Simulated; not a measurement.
# TlInSe$_{2}$, a known structure type with other elements, at an estimated volume

```
CELL_PARAMETERS angstrom
-4.06809 4.06809 3.44790
4.06809 -4.06809 3.44790
4.06809 4.06809 -3.44790
ATOMIC_POSITIONS crystal
Tl 0.25000 0.25000 0.00000
Tl 0.75000 0.75000 0.00000
Se 0.68000 0.18000 0.86000
Se 0.18000 0.32000 0.50000
Se 0.32000 0.82000 0.14000
Se 0.82000 0.68000 0.50000
In 0.75000 0.25000 0.50000
In 0.25000 0.75000 0.50000
```

Single point with PBE, no spin polarisation. Cutoff 420 eV, PAW datasets, 5×5×5 Γ-centred k mesh, gaussian filling (width 0.0562 eV).

Formation energy: -0.51 eV an atom against the elements' usual phases (free molecules for gases, crystals otherwise, with no correction for O₂ or N₂), so it is bound against them; other compounds may still compete. Relaxing would lower it.
Stress: The pressure is -0.2 GPa (compression positive), so with the atoms held at these fractions the cell is close to zero pressure.
Electronic structure: The gap is 0.58 eV, direct at the points sampled.
Forces: The largest is on Se3 (and as large on other atoms): 0.55 eV/Å, components (-0.39, -0.39, 0.00). It makes 40° with the line to a nearest neighbour, In7 at 2.69 Å, pointing towards it.

Origin: a known structure type with other elements, at an estimated volume, so it need not be a known compound. Caveats: no spin-orbit coupling, which can shift this gap by tenths of an eV; the mesh misses a band edge that the path finds.

Timing: the run behind this (8 atoms in its input) took 2 min of wall time on one thread (processor not recorded). The program was a development build.
